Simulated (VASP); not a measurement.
# SrCl₂: relaxation of the cell

SrCl₂, Fm-3m (no. 225), 3 atoms in the cell. RPBE; PAW potentials Sr_sv_GW, Cl_GW (PBE set).

What the run is for: choice of potentials; Relaxation passes: 2.

## Input

INCAR.step1:
```
  ALGO = Normal
  EDIFF = 1E-7
  EDIFFG = -0.005
  EFERMI = MIDGAP
  ENCUT = 500
  GGA = RP
  GGA_COMPAT = F
  IBRION = 2
  ISIF = 3
  ISMEAR = 0
  LASPH = T
  LCHARG = F
  LREAL = F
  LWAVE = F
  NELM = 120
  NELMIN = 4
  NSW = 60
  PREC = Accurate
  SIGMA = 0.03
```

INCAR.step3, as INCAR.step1 but for:
```
- EDIFFG = -0.005
- IBRION = 2
- ISIF = 3
- NELMIN = 4
- NSW = 60
+ ISIF = 2
```

KPOINTS:
```
k-points
0
Gamma
  6 6 6
```

POSCAR.step1:
```
SrCl2
1.0
    0.0000000000      3.4883500000      3.4883500000
    3.4883500000      0.0000000000      3.4883500000
    3.4883500000      3.4883500000      0.0000000000
Sr Cl
1 2
Direct
    0.0000000000      0.0000000000      0.0000000000
    0.7500000000      0.7500000000      0.7500000000
    0.2500000000      0.2500000000      0.2500000000
```

Commands (each step's output is kept before the next begins):
```
cat potpaw_PBE.64/Sr_sv_GW/POTCAR potpaw_PBE.64/Cl_GW/POTCAR > POTCAR
cp INCAR.step1 INCAR
cp POSCAR.step1 POSCAR
mpirun -np 1 vasp_std > vasp.out
cp CONTCAR POSCAR
mpirun -np 1 vasp_std > vasp.out
cp CONTCAR POSCAR
cp INCAR.step3 INCAR
mpirun -np 1 vasp_std > vasp.out
```

## Result

- Volume (A^3): 92.465
- Pressure left (GPa): 0.00
- Ionic steps: 4
- SCF steps in all: 70

Ionic steps (each pass sets up its plane waves anew for its first cell):

| Pass | Step | Energy (eV) | Volume (A^3/atom) | Pressure (GPa) | SCF steps |
|---|---|---|---|---|---|
| 1 | 1 | -16.74835 | 28.2989 | 2.94 | 16 |
| 1 | 2 | -16.81125 | 30.4786 | 0.31 | 13 |
| 1 | 3 | -16.81219 | 30.8216 | -0.02 | 11 |
| 2 | 4 | -16.81555 | 30.8216 | -0.00 | 15 |

The volume after each pass is 30.8216, 30.8216 A^3/atom.

VASP 6.6.1 took 188 s on 1 core (AMD EPYC 7R43 (Zen 3)), a shared host.
